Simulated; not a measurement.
Method: DFT PBE, scalar-relativistic, plane waves, PAW. Settings: cutoff 420 eV, Γ-centred meshes spaced at most about 0.3 Å⁻¹, and about 0.25 Å⁻¹ or finer for metals (2π included), Gaussian smearing. No spin polarisation.

Temperature and zero-point effects are left out.

Two relaxed structures of Sn3GeSe:

A. Space group P6_3/mmc (No. 194), hexagonal, a = 4.714 Å, c = 16.954 Å. Sn on a site of symmetry 3m has 1 Ge at 2.86 Å and 3 Se at 3.05 Å; around Sn on a site of symmetry -6m2 lie 3 Ge at 2.72 Å; Ge is surrounded by 5 Sn at 2.72–2.86 Å; Se is surrounded by 6 Sn at 3.05 Å.

B. Space group P4mm (No. 99), tetragonal, a = 4.652 Å, c = 6.977 Å. Around Sn on a site of symmetry 4mm lie 4 Sn at 3.29 Å and 4 Se at 3.35 Å; around Sn on a site of symmetry 2mm lie 2 Ge at 2.84 Å and 6 Sn at 3.29 Å; around Ge lie 1 Se at 2.40 Å and 4 Sn at 2.84 Å; around Se lie 1 Ge at 2.40 Å, 4 Sn at 3.35 Å and 4 Sn at 3.75 Å.

Task: Which is lower in energy, and by how much?

Result: B is lower, by 100 meV/atom. A has space group P6_3/mmc (No. 194), 32.6 Å³/atom and no gap on its mesh; B has space group P4mm (No. 99), 30.2 Å³/atom and no gap. Counting Ge or Sn atoms around Se (for each partner element, those within 1.25 times its shortest distance or 1.15 times the sum of covalent radii, where it is the nearest in units of that sum or under 1.3; a plus sign parts groups by distance over the sum of covalent radii), A has Se 6 and B has Se 1+8. The denser one is the lower, and pressure would at first widen the difference. Even the lower one lies +0.08 eV/atom against the reference forms of the elements (uncorrected), so neither is stable at this level. Both come from invented guesses.

The zero gap of P6_3/mmc, P4mm may come from the functional, which often closes small gaps. Cells relaxed within their symmetry can be saddle points.
